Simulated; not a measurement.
# Elastic constants of Ta$_{2}$PN: input and output

All numbers below come from an electronic-structure code, DFT PBE, scalar-relativistic, plane waves, PAW.

It can be run as:
```bash
dft run input.yaml --threads 1 --pin off --backend cpu --events-out ev --progress --plain --runs-dir out  # memory cap (--max-ram) not shown
```

Input (bare energies are in eV):
```yaml
crystal:
  lattice:
    - [1.6445992883, 0.9495098418, 5.8208640491]
    - [-1.6445992883, 0.9495098418, 5.8208640491]
    - [0.0, -1.8990196836, 5.820864049]
  atoms:
    - { symbol: Ta, position: [0.2294007027, 0.2294007027, 0.2294007027] }
    - { symbol: Ta, position: [0.7705992973, 0.7705992973, 0.7705992973] }
    - { symbol: P, position: [0.0, 0.0, 0.0] }
    - { symbol: "N", position: [0.5, 0.5, 0.5] }
basis:
  ecutwfc: 420
kpoints:
  mp_grid: { grid: [15, 15, 15] }
hamiltonian:
  xc: pbe
scf:
  occupations: { method: fermi_dirac, width: 0.15 }
output:
  forces: true
  stress: true
  eigenvalues: true
elastic:
  mode: clamped_ion
  amplitude: 0.005
  stencil: two_point
```

From the output:
```
--- Elastic constants: 3 strain directions × 2 members + reference (group order 12) ---
  dense FFT box of the reference and of every strained cell: 45×45×45
  strains applied: 11, 33, 23; error gains: componentwise 1.00 (the most a stress slope's error grows in a printed constant), spectral 1.41 (1 for all six strains in a standard setting)
  C = ∂σ_k/∂η_j (tension-positive GPa; Voigt order 11 22 33 23 13 12):
       319.082    169.030    200.749     14.620      0.000      0.000
       169.030    319.082    200.749    -14.620      0.000      0.000
       200.742    200.742    376.940      0.000      0.000      0.000
        14.625    -14.625      0.000     96.647      0.000      0.000
         0.000     -0.000      0.000      0.000     96.647     14.625
        -0.000      0.000     -0.000     -0.000     14.620     75.026
  reference stress σ⁰ (GPa):     -0.002     -0.002      0.009     -0.000      0.000     -0.000
  C* (energy form; C + prestress term) asymmetry max|C*_kj − C*_jk| = 4.860e-3 GPa — a small one proves nothing (zero by symmetry where the batch's group is 432, −43m or m−3m); a large one is finite-difference/SCF noise where every solve ...
  moduli (Voigt/Reuss/Hill, GPa): K = 239.57/235.51/237.54   G = 83.30/79.75/81.53   E = 219.48   ν = 0.346
  mechanically stable: yes (min eigenvalue of sym C = 67.65 GPa)
  strain η (Voigt 11):  stress-route row diagonal C_11 = 319.08 GPa, energy-path curvature d²(F+E_count+ΔE)/dδ²/Ω₀ = 319.05 GPa
         δ    σ_11 (GPa) F (eV) n_scf n_hpsi n_pw
    -5.000e-3      -1.6291      -21006.7690219       9  419015   1095
     5.000e-3       1.5617      -21006.7690698       8  360401   1109
  strain η (Voigt 33):  stress-route row diagonal C_33 = 376.94 GPa, energy-path curvature d²(F+E_count+ΔE)/dδ²/Ω₀ = 376.96 GPa
         δ    σ_33 (GPa) F (eV) n_scf n_hpsi n_pw
    -5.000e-3      -1.8984      -21006.7688020       9  158189   1100
     5.000e-3       1.8710      -21006.7687950       7  134890   1112
  strain η (Voigt 23):  stress-route row diagonal C_44 = 96.65 GPa, energy-path curvature d²(F+E_count+ΔE)/dδ²/Ω₀ = 96.64 GPa
         δ    σ_23 (GPa) F (eV) n_scf n_hpsi n_pw
    -5.000e-3      -0.4789      -21006.7699996       8  390064   1108
     5.000e-3       0.4876      -21006.7699894       7  348050   1108
```

This structure is a trial: an element of a database structure was replaced and the cell relaxed, so another structure or a mixture of phases may lie lower. In a metal, frequencies and elastic constants depend on the k mesh and the smearing, soft modes and shear constants most. Spin–orbit coupling is left out, which can shift energies with elements as heavy as these.

Clamped-ion constants are upper bounds: once the atoms relax, a strain can turn out softer or unstable.

The PBE elastic-constant run behind this (4 atoms in its input) took 5.6 min on one thread (processor not recorded). The program was a development build.
